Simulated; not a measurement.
# Is this In3GaN4 structure a true minimum?

The cell was found from a structure generator's guess, not taken from experiment.

Method: DFT PBE, scalar-relativistic, plane waves, PAW. Plane waves to 420 eV, a k mesh through Γ of 8×8×12 on the computed 8-atom cell and Gaussian smearing (0.10 eV); no spin polarisation.

The cell below (8 atoms, space group Cmmm (No. 65)) is relaxed within its symmetry.

```
CELL_PARAMETERS angstrom
3.28420 -4.57706 0.00000
3.28420 4.57706 0.00000
0.00000 0.00000 3.29298
ATOMIC_POSITIONS crystal
In 0.00000 0.00000 0.00000
In 0.00000 0.50000 0.50000
In 0.50000 0.00000 0.50000
Ga 0.50000 0.50000 0.00000
N 0.27565 0.72435 0.00000
N 0.24577 0.24577 0.50000
N 0.75423 0.75423 0.50000
N 0.72435 0.27565 0.00000
```

For the test it was strained at random (σ = 1.5 % a component), the atoms were moved at random (σ = 0.10 Å), and all was relaxed again on a coarse 6×4×4 mesh (in the run’s order of axes) with 0.20 eV smearing, with no symmetry imposed.

Question: Does it come back?

Answer: It doesn't return. The energy falls by 20 meV/atom on that mesh, the volume changes by 2.6 %, and the end has space group Cmm2 (No. 35) at a loose tolerance. Relaxed again on an 8×8×10 mesh with 0.01 eV smearing, the new structure lies 20 meV/atom below the first (mesh in the axes of the run's cell; the cell below is made exact in the group named). Space group Cmm2 (No. 35), orthorhombic, a = 6.669 Å, b = 9.001 Å, c = 3.381 Å. In on a site of symmetry mm2 is surrounded by 2 N at 2.21 Å, 2 N at 2.38 Å and 2 N at 2.52 Å; In on a site of symmetry 2 is surrounded by 6 N at 2.27–2.45 Å; Ga is surrounded by 4 N at 2.03–2.06 Å; N on its first site is surrounded by 1 Ga at 2.03 Å and 5 In at 2.33–2.52 Å; 1 more site not described.

```
CELL_PARAMETERS angstrom
3.33431 -4.50058 0.00000
3.33431 4.50058 0.00000
0.00000 0.00000 3.38095
ATOMIC_POSITIONS crystal
In 0.50000 0.50000 0.02930
In 0.50000 0.00000 0.48207
In 0.00000 0.50000 0.48207
Ga 0.00000 0.00000 0.86742
N 0.78033 0.21967 0.00702
N 0.73265 0.73265 0.56264
N 0.26735 0.26735 0.56264
N 0.21967 0.78033 0.00702
```

Wall times with 8 atoms in the input, where recorded: PBE single point, 4.4 s; PBE cell relaxation (3 runs), 43 s to 1.9 min each. They ran on one thread of Intel Xeon 6975P-C (Granite Rapids). Launch command: `dft run input.yaml --threads 1 --pin off --max-ram 2560MiB --backend cpu --events-out ev --progress --plain --runs-dir out`. This isn't a like-for-like benchmark. The hosts were shared with other jobs. The program was a development build.
